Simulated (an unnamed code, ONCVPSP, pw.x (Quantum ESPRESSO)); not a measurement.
## What a changed setting does to a pw.x run (bcc O)

Potential: optimised norm-conserving Vanderbilt (ONCV), ONCVPSP 4.0.1.1 (patched build), PBE; core [He], reference 2s2 2p4; waves: 2s: rc 0.65 bohr, ncon 3, nbas 7, qcut 11.6 1/bohr, local; 2p: rc 1.95 bohr, ncon 5, nbas 10, qcut 7.7 1/bohr, 2 projectors, debl 3.6 Ha; d scattering state at 0.23 Ha: rc 1.85 bohr, ncon 3, nbas 7, qcut 5.9 1/bohr, 1 projector; local part: the s channel; core correction: none.

The reference run (k-mesh 18³, cutoffs 130/520 Ry, Fermi–Dirac 0.01 Ry, mixing_beta 0.4, conv_thr 1e-9, no spin) gives 1.39 GPa at 7.756 Å³/atom, where all-electron LAPW gives 1.16 GPa. This run, with its own iteration cap, changes input_dft to sla+noc, a wrong or extreme entry chosen on purpose.

```
&control
  calculation='scf', prefix='x', pseudo_dir='./', outdir='./tmp', tstress=.true., disk_io='none'
/
&system
  ibrav=0, nat=1, ntyp=1, ecutwfc=130, ecutrho=520, nbnd=10,
  occupations='smearing', smearing='fd', degauss=0.01, input_dft='sla+noc'
/
&electrons
  conv_thr=1e-09, mixing_beta=0.4, electron_maxstep=70
/
ATOMIC_SPECIES
O 1.0 O.UPF
CELL_PARAMETERS angstrom
  -1.24697937 1.24697937 1.24697937
  1.24697937 -1.24697937 1.24697937
  1.24697937 1.24697937 -1.24697937
ATOMIC_POSITIONS crystal
O 0.0000 0.0000 0.0000
K_POINTS automatic
18 18 18 0 0 0
```

```bash
pw.x < O.scf.in > O.scf.out
```

Problem. How does the run end?

Solution. It converges in 6 iterations; the free energy moves by +11.39 eV/atom and the pressure by -6.45 GPa. The functional is no longer that of the file, so the result is not meaningful.

```
Exchange-correlation= SLA+NOC
     Message from routine setup:
     using ibrav=0 with symmetry is DISCOURAGED, use correct ibrav instead
     lattice parameter (alat)  =       4.0815  a.u.
     unit-cell volume          =      52.3401 (a.u.)^3
     number of electrons       =         6.00
     number of Kohn-Sham states=           10
     kinetic-energy cutoff     =     130.0000  Ry
     charge density cutoff     =     520.0000  Ry
     scf convergence threshold =      1.0E-09
     Exchange-correlation= SLA+NOC
     number of k points=   195  Fermi-Dirac smearing, width (Ry)=  0.0100
     iteration #  1     ecut=   130.00 Ry     beta= 0.40
     total energy              =     -30.31858220 Ry
     estimated scf accuracy    <       0.00810790 Ry
     iteration #  2     ecut=   130.00 Ry     beta= 0.40
     total energy              =     -30.31863646 Ry
     estimated scf accuracy    <       0.00097241 Ry
     iteration #  3     ecut=   130.00 Ry     beta= 0.40
     total energy              =     -30.31881527 Ry
     estimated scf accuracy    <       0.00000815 Ry
     iteration #  4     ecut=   130.00 Ry     beta= 0.40
     total energy              =     -30.31881592 Ry
     estimated scf accuracy    <       0.00000029 Ry
     iteration #  5     ecut=   130.00 Ry     beta= 0.40
     total energy              =     -30.31881598 Ry
     estimated scf accuracy    <          1.0E-09 Ry
     iteration #  6     ecut=   130.00 Ry     beta= 0.40
     the Fermi energy is     7.3209 ev
!    total energy              =     -30.31881599 Ry
     estimated scf accuracy    <          2.9E-11 Ry
     smearing contrib. (-TS)   =      -0.00391220 Ry
     The total energy is F=E-TS. E is the sum of the following terms:
     one-electron contribution =      -1.05257900 Ry
     hartree contribution      =       4.18681113 Ry
     xc contribution           =      -5.65044881 Ry
     ewald contribution        =     -27.79868709 Ry
     convergence has been achieved in   6 iterations
          total   stress  (Ry/bohr**3)                   (kbar)     P=      -50.55
     Message from routine punch:
     Nothing written, as per user request (disk_io='none')
```

The run took about 41 s on one core of a shared host (Neoverse-N1, 64 threads, 124 GiB, load 53).

The version of Quantum ESPRESSO was 7.5.
